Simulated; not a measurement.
# LaBi (P6_3/mmc, relaxed from a wurtzite start): equation of state

An exercise on one series of results from a longer session: the logs are not shown, and one member is left open.

Program: an electronic-structure code. Level of theory: DFT PBE, scalar-relativistic, plane waves, PAW. These are calculated values, not measurements.

1 further run of the same task is left out (set aside as unsound or not needed). Runs told in other sessions of the task aren't counted.

## The system as given

The structure is hexagonal, space group P6_3/mmc (No. 194). Conventional cell: a = 5.656 Å, b = 5.656 Å, c = 6.590 Å, α = 90.00°, β = 90.00°, γ = 120.00°. Around La (site symmetry -6m2) lie 5 Bi at 3.27 to 3.30 Å. Bi (site symmetry -6m2) is surrounded by 5 La at 3.27 to 3.30 Å.

Structure file:

```
CELL_PARAMETERS angstrom
5.65612 0.00000 0.00000
-2.82806 4.89834 0.00000
0.00000 0.00000 6.59019
ATOMIC_POSITIONS crystal
La 0.66667 0.33333 0.06260
La 0.33333 0.66667 0.56260
Bi 0.66667 0.33333 0.56260
Bi 0.33333 0.66667 0.06260
```

This cell comes from an earlier session at PBE: 45.646 Å³/atom at 0.01 GPa, on a 8×8×4 mesh.

Volume factors to run: 0.980, 1.020, 0.960, 1.040, 1.070, 1.100, 0.945.

The first run:

Input file input.yaml:

```yaml
crystal:
  lattice:
    - [5.6181564325, 0.0, 0.0]
    - [-2.8090782162, 4.865466193, 0.0]
    - [0.0, 0.0, 6.5459544873]
  atoms:
    - { symbol: La, position: [0.6666666667, 0.3333333333, 0.0626] }
    - { symbol: La, position: [0.3333333333, 0.6666666667, 0.5626] }
    - { symbol: Bi, position: [0.6666666667, 0.3333333333, 0.5626] }
    - { symbol: Bi, position: [0.3333333333, 0.6666666667, 0.0626] }
basis:
  ecutwfc: 420
  ecutrho_ratio: 4
kpoints:
  mp_grid: { grid: [8, 8, 4] }
hamiltonian:
  xc: pbe
scf:
  occupations: { method: gaussian, width: 0.05 }
output:
  forces: true
  stress: true
  eigenvalues: true
relax:
  f_tol: 0.01
  max_steps: 40
  cell: { stress_tol: 0.1, fix: [volume] }
```

Run with:

```console
$ dft run input.yaml --threads 2 --pin off --max-ram 2662MiB --backend cpu --events-out ev --progress --plain --runs-dir out
```

Among the steps run: Volume × 0.980; Volume × 1.020; At 0.960 of the relaxed volume; At 1.040 of the relaxed volume; At 1.070 of the relaxed volume; At 1.100 of the relaxed volume; Scaling the volume by 0.945.

One table of the session follows, with a row left open; its other results are not shown here.

It belongs to the step «Energy and pressure against volume». 

```
volume (Å³/atom)  energy (meV/atom)  pressure (GPa)
          43.136              17.02            2.28
          43.820               8.80            1.58
          44.733               2.16            0.76
          45.646               0.00            0.01
          46.559               1.84           -0.65
          47.472                  ?               ?
          48.841              21.39           -2.04
          50.211              41.73           -2.72
```

**Question.** Estimate the row for volume (Å³/atom) = 47.472.

Worked estimate for «energy (meV/atom)». A straight line through the neighbours (46.559, 1.84) and (48.841, 21.39) gives 1.84 + (21.39 − 1.84) × (47.472 − 46.559) / (48.841 − 46.559) = 9.66; a parabola fitted to 4 rows on both sides gives 7.45.

**Answer.** energy (meV/atom): 7.28; pressure (GPa): -1.25. In «energy (meV/atom)» the line misses by +2.38 and the parabola by +0.17.

Caveats from the session: Warnings in the runs' records: structure snapped to symmetry.

Wall time of the runs with 4 atoms in the input, where recorded: PBE fixed-volume relaxation (7 runs), 11 to 19 s each; PBE single point, 42 s. They ran on 2 threads of Arm Neoverse V2. This isn't a like-for-like benchmark. The hosts were shared, so the times are rough. The program was a development build.
